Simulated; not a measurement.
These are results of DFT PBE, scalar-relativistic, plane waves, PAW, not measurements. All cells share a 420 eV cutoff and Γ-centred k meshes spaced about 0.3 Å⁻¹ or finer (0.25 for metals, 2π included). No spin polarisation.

Relaxed structures of Cu3Te3As, with energies over the first row. Coordination counts Cu or Te atoms around As (for each partner element, those within 1.25 times its shortest distance or 1.15 times the sum of covalent radii, where it is the nearest in units of that sum or under 1.3).

```csv
#,form,sites,V (Å³/atom),coordination,ΔE (meV/atom)
1,Pm,"Cu 1b, 1a, 1b; Te 1a, 1a, 1b; As 1b",25.0,As 5,0
2,P4/mmm,"Cu 2g, 1c; Te 1a, 2h; As 1b",21.7,As 2,132
```

A further structure, relaxed alike:

```yaml
crystal:
  lattice:
    - [-2.67699, 2.71739, 5.17116]
    - [2.67699, -2.71739, 5.17116]
    - [2.67699, 2.71739, -5.17116]
  atoms:
    - { symbol: Cu, position: [0.26533, 0.26533, 0.00000] }
    - { symbol: Cu, position: [0.73467, 0.73467, 0.00000] }
    - { symbol: Cu, position: [0.50000, 0.00000, 0.50000] }
    - { symbol: Te, position: [0.00000, 0.00000, 0.00000] }
    - { symbol: Te, position: [0.24289, 0.74289, 0.50000] }
    - { symbol: Te, position: [0.75711, 0.25711, 0.50000] }
    - { symbol: As, position: [0.50000, 0.50000, 0.00000] }
```

Question: Where does it fall in the ranking, and at what energy?

Answer: It falls between rows 1 and 2, 88 meV/atom above row 1, with space group Immm (No. 71) and 21.5 Å³/atom. Counting Cu or Te atoms around As, this cell has As 4 and row 1 has As 5. Row 1 holds Te–Te pairs (shortest 2.86 Å); in this cell the shortest Te–Te distance is 3.67 Å. Cu on a site of symmetry mm2 has 1 As at 2.43 Å and 5 Te at 2.69–2.74 Å; Cu on a site of symmetry mmm has 4 Te at 2.66–2.72 Å and 2 As at 2.68 Å; Te on a site of symmetry mmm has 4 Cu at 2.72–2.74 Å; As has 2 Cu at 2.43 Å and 2 Cu at 2.68 Å; 1 more site not described.

Even the lowest cell shown lies +0.07 eV/atom against the elements' standard structures at this level. These runs have no spin–orbit coupling, which can matter for Te. Cells relaxed within their symmetry can be saddle points. Some candidate types were left out of the draw beforehand, so a known form may be missing.

Cost: 3 of the runs behind this (PBE cell relaxation; inputs of 7 atoms) took 2.2 to 5.4 min of wall time each, on 1 to 4 threads of Arm Neoverse V1. Launch command of the longest: `dft run input.yaml --threads 4 --pin off --max-ram 10240MiB --backend cpu --events-out ev --progress --plain --runs-dir out`. The hosts were shared with other jobs. The program was a development build.
